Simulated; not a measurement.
This input for CsCl-type NbO was spoiled on purpose:

```yaml
crystal:
  lattice:
    - [2.7756262304, 0.0, 0.0]
    - [0.0, 2.7756262304, 0.0]
    - [0.0, 0.0, 2.7756262304]
  atoms:
    - { symbol: Xx, position: [0.0, 0.0, 0.0], spin: 2.0 }
    - { symbol: O, position: [0.5, 0.5, 0.5] }
basis:
  ecutwfc: 420
  ecutrho_ratio: 4
kpoints:
  mp_grid: { grid: [12, 12, 12] }
hamiltonian:
  xc: pbesol
scf:
  occupations: { method: gaussian, width: 0.05 }
  max_iter: 80
output:
  forces: true
  stress: true
magnetization:
  spin_polarized: true
```

Launched as:
```sh
dft run input.yaml --threads 4 --pin off --max-ram 4096MiB --backend cpu --events-out ev --progress --plain --runs-dir out
```

What is wrong with it?

An unknown element. Against the sound input: crystal.atoms[0].symbol: "Nb" → "Xx" (the cap on iterations is only a precaution).

What the program printed:

```
Error: YAML parse error: error: line 7 column 17: `Xx` is not an element symbol (H … Og, case-exact)
```

The input was refused before any iteration. It ran for 0.13 s on 4 threads of Intel(R) Xeon(R) Processor @ 2.50GHz (Skylake/Cascade Lake), on a shared host, peak memory 0.024 GiB. The run before the change (PBEsol, 420 eV, 12×12×12 mesh) gave:

| run | P (GPa) | gap on the mesh (eV) | cell moment (μB) | largest force component (eV/Å) |
| --- | --- | --- | --- | --- |
| sound | 0.0 | metal | 0.00 | 0.000 |

The two runs also differ in their start: the sound one had the moments 0.05, 0.00 μB typed, and went on from the state of an earlier run.

The cell came from substitution into a structure type; whether the compound takes it is for experiment to say.

Of that run: The starting moments died out; a magnetic state reached from other starts isn't excluded. A displaced or strained copy of the relaxed cell lay 2.5 meV/atom lower, so the structure isn't a true minimum at this level, unless the mesh, which matters in a metal, makes it so.
